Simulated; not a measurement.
# Notes on SbIrSe

```yaml
crystal:
  lattice:
    - [6.22154, 0.00000, 0.00000]
    - [0.00000, 6.22154, 0.00000]
    - [0.00000, 0.00000, 6.22154]
  atoms:
    - { symbol: Ir, position: [0.99330, 0.26120, 0.00220] }
    - { symbol: Ir, position: [0.00670, 0.73880, 0.50220] }
    - { symbol: Ir, position: [0.50670, 0.26120, 0.50220] }
    - { symbol: Ir, position: [0.49330, 0.73880, 0.00220] }
    - { symbol: Sb, position: [0.37760, 0.62760, 0.37760] }
    - { symbol: Sb, position: [0.62240, 0.37240, 0.87760] }
    - { symbol: Sb, position: [0.12240, 0.62760, 0.87760] }
    - { symbol: Sb, position: [0.87760, 0.37240, 0.37760] }
    - { symbol: Se, position: [0.62240, 0.87240, 0.62240] }
    - { symbol: Se, position: [0.37760, 0.12760, 0.12240] }
    - { symbol: Se, position: [0.87760, 0.87240, 0.12240] }
    - { symbol: Se, position: [0.12240, 0.12760, 0.62240] }
```

Method: r2SCAN, no spin polarisation; PAW, plane waves to 500 eV, 4×4×4 Γ-centred mesh, fermi-dirac occupations (width 0.0424 eV), atoms fixed.

Which atom feels the largest force, and which way?

The largest is on Ir1 (and as large on other atoms): 2.03 eV/Å, components (0.85, -1.84, -0.14). It makes 128° with the line to a nearest neighbour, Sb6 at 2.53 Å.

What does the stress say?

The pressure is 3.2 GPa (compression positive), so with the atoms held at these fractions the cell would first expand; the forces are large, so a full relaxation may end otherwise.

What is the band gap?

The gap is 1.17 eV, indirect (the least direct gap found is 1.56 eV).

What is the formation energy?

-0.51 eV an atom against the elements' usual phases (free molecules for gases, crystals otherwise, with no correction for O₂ or N₂), so it is bound against them; other compounds may still compete. Relaxing would lower it.

Which orbitals make up the band edges?

Within 0.7 eV of the edges, the states project mainly on Ir d (42 %), Se p (32 %) and Sb p (19 %) below the gap and on Ir d (39 %), Se p (22 %) and Sb p (17 %) above it.

Origin: a known structure type with other elements, at an estimated volume, so it need not be a known compound. Caveats: no spin-orbit coupling, which can shift this gap by tenths of an eV; atoms or cell far from equilibrium.

Cost: 5.8 min on 1 thread of Intel(R) Xeon(R) Platinum 8488C (Sapphire Rapids) (shared host), peak memory 2 GiB (start from a saved density). The time holds forces, stress, Bader, DOS, bands, ELF.
